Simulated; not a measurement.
## A sheet of ZrS2 under strain

A free-standing layer, 3 atoms in a cell of 3.541 × 3.541 Å at 120° (1H type), 3.15 Å between its outer nuclei, built from a prototype, its stability not tested in these runs. The program: PBE+D3(BJ), PAW, 420 eV, 12×12×1 mesh. It is strained by x per cent equally along both axes, atoms relaxed; y is the tensile stress along x per length. The small cell can't ripple, as a free sheet would under compression.

```
x (%) y (N/m)
 -4.0    -5.48
 -2.0    -2.56
  0.0     0.01
  2.0     2.21
  4.0     4.15
  7.0        ?
```

**Question.** Fit y = c1 x + c2 x² to the other rows, give the stiffness, and predict the missing row.

**Answer.** Least squares on the rows shown. y = 1.202 x − 0.04169 x². The stiffness C11 + C12 is 100 c1 = 120 N/m, and the parabola would peak at x = 14 %, far outside the rows, so that is no strength. At x = 7.0 the fit asked for gives 6.37 N/m. The run gave 6.55 N/m, so the fit is 0.18 N/m too low, 1.5 % of the span of the series, against an rms of 0.01 N/m on the fitted rows. The row lies outside the fitted range. With a term in x³ added, a fit to the same known rows predicts 6.60 N/m, so most of the miss is curvature that the known rows already hold.

Wall time of the runs with 3 atoms in the input, where recorded: PBE+D3(BJ) relaxation (5 runs), 84 s to 2.7 min each; PBE+D3(BJ) cell relaxation, 2.5 min. They ran on one thread of Intel Xeon at 2.5 GHz (Skylake/Cascade Lake). The times give a sense of scale, and aren't a controlled comparison. The hosts were shared, and the program was a development build.
